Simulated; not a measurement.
## Field gradients at the nuclei in LiNbO3 under strain

The cell is a structure deposited in the COD, relaxed with PBE at fixed cell and then changed (z compressed by 2 %, ions relaxed).

```
Li Nb O
1.0
     2.56890    1.48316    4.40958
    -2.56890    1.48316    4.40958
     0.00000   -2.96631    4.40958
Li Nb O
2 2 6
Direct
  0.75000 0.75000 0.75000
  0.25000 0.25000 0.25000
  0.50000 0.50000 0.50000
  0.00000 0.00000 0.00000
  0.61887 0.88113 0.25000
  0.25000 0.61887 0.88113
  0.88113 0.25000 0.61887
  0.75000 0.38113 0.11887
  0.38113 0.11887 0.75000
  0.11887 0.75000 0.38113
```

Sites (sets of like atoms) are named by element and the number of their first atom in this list.

All values are calculated (DFT, PBE, plane waves and PAW, scalar-relativistic, 420 eV cutoff, Γ-centred 7×7×7 k-points, Fermi–Dirac smearing 0.02 eV), not measured.

V_zz is the principal component of the electric field gradient with the largest magnitude, η = (V_xx − V_yy)/V_zz and C_Q = eQV_zz/h.

Li-6: I = 1, Q = -0.8080 mb; ⁹³Nb: I = 9/2, Q = -320.0 mb; ¹⁷O: I = 5/2, Q = -25.58 mb. Quadrupole moments are those of Pyykkö's year-2017 table.

| site | atoms (order as listed) | first shell | V_zz (10²¹ V/m²) | η | C_Q (MHz) |
| --- | --- | --- | --- | --- | --- |
| Li | 1, 2 | 3 O at 1.90 Å; also 6 O at 2.74 Å | 0.28 | 0.00 | -0.006 |
| Nb | 3, 4 | 6 O at 1.97 Å | 1.82 | 0.00 | -14.0 |
| O | 5, 6, 7, 8, 9, 10 | 1 Li at 1.90 Å, 2 Nb at 1.97 Å; also 2 Li at 2.74 Å | -0.66 | 0.98 | 0.410 |

An axis of threefold or higher order runs through Li and Nb, so V_zz lies along it and η is zero.

This high-symmetry form of LiNbO3 is unstable when cold, to polar shifts of Li and Nb. The symmetry of the cell holds that distortion back, wholly or in part, and it would change the field gradients, the more the larger the distortion. Without spin–orbit coupling (the program notes it for Nb) the gradients can shift by some per cent, and by up to a factor of two, as the program warns. With these PAW files V_zz is typically within 2 to 3 % of all-electron values, but misses above 10 % occur on Li. At this changed cell the PBE pressure is 13 GPa. Where η is near 1 the sign of V_zz means little.

Run time: the run behind this (10 atoms in its input) took 9.2 s of wall time on 4 threads of Arm Neoverse V1, with a peak memory of 0.55 GiB. Launch command: `dft run input.yaml --threads 4 --pin off --max-ram 8192MiB --backend cpu --events-out ev --progress --plain --runs-dir out`. The host was shared, so the time is rough. The program was a development build.
